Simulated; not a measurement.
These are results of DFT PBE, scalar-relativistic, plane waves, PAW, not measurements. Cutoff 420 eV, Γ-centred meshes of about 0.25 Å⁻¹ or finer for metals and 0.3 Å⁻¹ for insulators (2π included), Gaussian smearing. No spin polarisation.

Relaxed structures of Be₃Te₄, with energies over the first row. Coordination counts Te atoms around Be (those within 1.25 times the shortest such distance or 1.15 times the sum of covalent radii; a slash parts the counts of unlike sites).

| # | form | sites | V (Å³/atom) | coordination | ΔE (meV/atom) |
| --- | --- | --- | --- | --- | --- |
| 1 | I-42m | Be 4d, 2b; Te 8i | 24.7 | Be 4 | 0 |
| 2 | Pmn2_1 | Be 2a, 4b; Te 2a, 4b, 2a | 24.4 | Be 4 | 4 |
| 3 | P-43m | Be 3c; Te 4e | 24.7 | Be 4 | 5 |
| 4 | P6_3/m | Be 6h; Te 2c, 6h | 27.7 | Be 4 | 65 |
| 5 | R-3m | Be 6c, 3a; Te 6c, 6c | 23.8 | Be 4/6 | 71 |

A further structure, relaxed alike:

```
Be Te
1.0
     3.88071    0.00000    0.00000
     0.00000    3.88071    0.00000
     0.00000    0.00000   11.73355
Be Te
3 4
Direct
  0.50000 0.50000 0.24880
  0.50000 0.50000 0.75120
  0.00000 0.00000 0.00000
  0.50000 0.00000 0.36935
  0.00000 0.50000 0.63065
  0.50000 0.00000 0.87728
  0.00000 0.50000 0.12272
```

Question: Where does it fall in the ranking, and at what energy?

Answer: It is the lowest, 13 meV/atom below row 1, with space group P-4m2 (No. 115) and 25.2 Å³/atom. Counting Te atoms around Be, this cell and row 1 both have Be 4. Be on a site of symmetry 2mm is surrounded by 4 Te at 2.40–2.44 Å; Be on a site of symmetry -4m2 is surrounded by 4 Te at 2.42 Å; around Te on its first site lie 2 Be at 2.40 Å; Te on its second site is surrounded by 4 Be at 2.42–2.44 Å.

For metals, differences of a few meV/atom aren't resolved. Weakly bound directions are ill-defined at this level, which has no dispersion term (P-4m2, R-3m), and this can change margins and order among such cells. Spin–orbit coupling, which can matter for Te, is left out. The further cell has imaginary phonons (to 91i cm⁻¹), so it is a saddle point at this level. A kick in its own cell came back all the same. With atoms moved at random, row 1 came back. Row 2, row 3, row 4 and row 5 had no clear such test and can be saddle points. Some candidate types were left out of the draw beforehand, so a known form may be missing.

Wall-clock times, where recorded: PBE cell relaxation (6 runs, 7 to 14 atoms), 61 s to 14 min each on one thread; PBE phonon run, 11 min on 3 threads. They ran on AMD EPYC 7R43 (Zen 3). Launch command of the longest: `dft run input.yaml --threads 1 --pin off --max-ram 2560MiB --backend cpu --events-out ev --progress --plain --runs-dir out`. The times give a sense of scale, and aren't a controlled comparison. The hosts were shared, and the program was a development build.
